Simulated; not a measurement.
The elements of this relaxed trial crystal are hidden behind letters.

```
lattice vectors (Å)
   4.3539    0.0000    0.0000
   0.0000    4.3539    0.0000
   0.0000    0.0000   12.2409
fractional positions
X 0.0000 0.0000 0.0000
Z 0.5000 0.5000 0.2449
Z 0.5000 0.5000 0.7551
Z 0.0000 0.0000 0.5000
Q 0.5000 0.0000 0.3725
Q 0.0000 0.5000 0.1168
Q 0.0000 0.5000 0.6275
Q 0.5000 0.0000 0.8832
```

Level of theory: DFT PBE, scalar-relativistic, plane waves, PAW. Plane waves to 420 eV, a 6×6×4 mesh through Γ for the 8-atom cell and 0.02 eV Gaussian smearing; no spin polarisation.

| Item | Value |
| --- | --- |
| Space group | P-4m2 (No. 115) |
| Conventional cell | a = 4.354 Å, c = 12.241 Å |
| Volume per atom | 29.01 Å³ |
| Density | 4.85 g/cm³ |
| Formation energy | −0.786 eV/atom |
| Gap on the 6×6×4 mesh of the 8-atom cell | 0.92 eV |

Energies are uncorrected and count from the elements' standard states at the same level.

Task: X is an s-block element of period 3, Z is a d-block element of period 5 and Q is a p-block element of period 4. Which elements are they?

Result: X = Mg, Z = Cd, Q = Se, so the formula is MgCd3Se4. Density times volume gives a mean mass of 4.85 × 29.01/1.6605 = 84.7 u per atom, and this set has 84.7 u. Mg has 4 Se at 2.60 Å; Cd on a site of symmetry 2mm has 4 Se at 2.68 Å; Se on its first site has 4 Cd at 2.68 Å; 2 more sites not described. Other sets within the hints have nearly the same mass, so mass alone doesn't settle it; this one was computed.

Kohn–Sham gaps at this level usually fall short of measured ones. A structure relaxed within its symmetry needn't be a true minimum.

Cost: of two of the runs behind this (PBE cell relaxation; inputs of 8 atoms), the shorter took 26 s of wall time and the longer 5.1 min, on one thread of Arm Neoverse V1. Launch command: `dft run input.yaml --threads 1 --pin off --max-ram 2560MiB --backend cpu --events-out ev --progress --plain --runs-dir out`. The hosts were shared, and the program was a development build.
